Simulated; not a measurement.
# P, omega (AlB2-type): geometry optimisation

Level of theory: DFT, RPBE, plane waves (420 eV) with PAW, scalar-relativistic. The PAW files were generated under PBE, with cores re-solved for the functional.

k-point mesh 8×8×12, Fermi-Dirac smearing 0.1 eV, no spin polarisation. Cell and atoms relax.

Starting structure:

```
P
1.0
     4.41442    0.00000    0.00000
    -2.20721    3.82300    0.00000
     0.00000    0.00000    2.70604
P
3
Direct
  0.00000 0.00000 0.00000
  0.33333 0.66667 0.50000
  0.66667 0.33333 0.50000
```

Problem. The pressure at the start is -3.4 GPa. By how much does the volume change?

Solution. From 15.22 to 14.61 Å³ per atom, -4.1 %. The final cell has a = 4.478 Å, c = 2.523 Å (c/a = 0.563).

Problem. How much energy does the relaxation gain?

Solution. 32.3 meV per atom.

Timing: the RPBE relaxation behind this (3 atoms in its input) needed 4.9 s (wall time) on 2 threads (processor not recorded). The program was a development build.
